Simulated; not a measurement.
**Structure search for Tl3ReTe4**

Method: DFT PBE, scalar-relativistic, plane waves, PAW. All cells share a 420 eV cutoff and Γ-centred k meshes spaced at most about 0.3 Å⁻¹ (about 0.25 or finer for metals, 2π included). Spin is collinear in cells that carry moments; the others ran without spin or lost their moments.

The zero of energy is the elements' standard structures at the same level; no fitted shifts are applied.

All energies are static (0 K, no zero-point motion). Only the structures computed here compete, so a lower one can exist. The k mesh leaves some 4 meV/atom of noise in the energy of each metallic cell. Weakly bound directions are ill-defined at this level, which has no dispersion term (P4/mmm), and this can change margins and order among such cells. These runs have no spin–orbit coupling, which can matter for Re, Te and Tl. The reference form of Te is held partly by dispersion forces, which this level lacks. Another magnetic order may lie lower.

Invented guesses were relaxed alike, and ends that match in structure, energy and magnetic state were merged. ΔE counts from the first row. Coordination counts Te atoms around Re and Tl (those within 1.25 times the shortest such distance or 1.15 times the sum of covalent radii; a plus sign parts nearer from farther groups; the shortest distance is added where it is long for a bond; a slash parts the counts of unlike sites).

| # | reached from | type and space group | atoms | Å³/atom | coordination | ΔE (meV/atom) | gap on mesh (eV) | moments |
| --- | --- | --- | --- | --- | --- | --- | --- | --- |
| 1 | Na3PSe4 type (I-43m) | I-43m (No. 217) | 8 | 36.1 | Tl 4+4 from 3.4 Å, Re 4 | 0 | 0.00 | parallel, 0.2 μB |
| 2 | Mn4BiSb3 type (Pmm2) | Pmm2 (No. 25) | 8 | 32.8 | Tl 2/6 from 3.3 Å/6 from 3.4 Å, Re 6 | 41 | 0.00 | none |
| 3 | CrFe3Sb4 type (P-3m1) | P-3m1 (No. 164) | 8 | 31.7 | Tl 3+3/6 from 3.5 Å, Re 6 | 48 | 0.00 | none |
| 4 | random cell | P-43m (No. 215) | 8 | 44.7 | Tl 4, Re 4 | 97 | 0.00 | none |
| 5 | Cu3PdAu4 type (P4/mmm) | P4/mmm (No. 123) | 8 | 29.0 | Tl 4+4 from 3.7 Å/8 from 3.7 Å, Re 8 | 112 | 0.00 | none |

The lowest: Space group I-43m (No. 217), cubic, a = 8.329 Å. Tl is surrounded by 4 Te at 3.40 Å, 4 Te at 4.09 Å, 2 Re at 4.16 Å and 4 Tl at 4.16 Å; Te is surrounded by 1 Re at 2.54 Å, 3 Tl at 3.40 Å and 3 Tl at 4.09 Å; Re has 4 Te at 2.54 Å and 6 Tl at 4.16 Å. Its energy over the elements is −0.01 eV/atom. The formation energy is too near zero to say whether this cell lies below the elements. An observed structure of this formula, if there is one, may be missing.

```
Tl Te Re
1.0
    -4.16458    4.16458    4.16458
     4.16458   -4.16458    4.16458
     4.16458    4.16458   -4.16458
Tl Te Re
3 4 1
Direct
  0.00000 0.50000 0.50000
  0.50000 0.00000 0.50000
  0.50000 0.50000 0.00000
  0.35204 0.00000 0.00000
  0.00000 0.35204 0.00000
  0.00000 0.00000 0.35204
  0.64796 0.64796 0.64796
  0.00000 0.00000 0.00000
```

The second: Space group Pmm2 (No. 25), orthorhombic, a = 3.380 Å, b = 9.004 Å, c = 8.620 Å. Around Tl on its first site lie 6 Te at 3.34–3.43 Å and 2 Tl at 3.38 Å; around Tl on its second site lie 6 Te at 3.37–3.52 Å, 2 Tl at 3.38 Å and 2 Tl at 3.79 Å; Re has 6 Te at 2.69–2.80 Å and 2 Re at 3.38 Å; Te on its first site has 2 Re at 2.69 Å, 2 Tl at 3.34–3.37 Å and 3 Te at 3.38–3.41 Å; 2 more sites not described. Counting Te atoms around Re and Tl, the first has Tl 4+4 from 3.4 Å, Re 4 and the second has Tl 2/6 from 3.3 Å/6 from 3.4 Å, Re 6. Cells relaxed within their symmetry can be saddle points. Some structure types and database cells were kept out of the candidates from the start, so a known form may be missing.
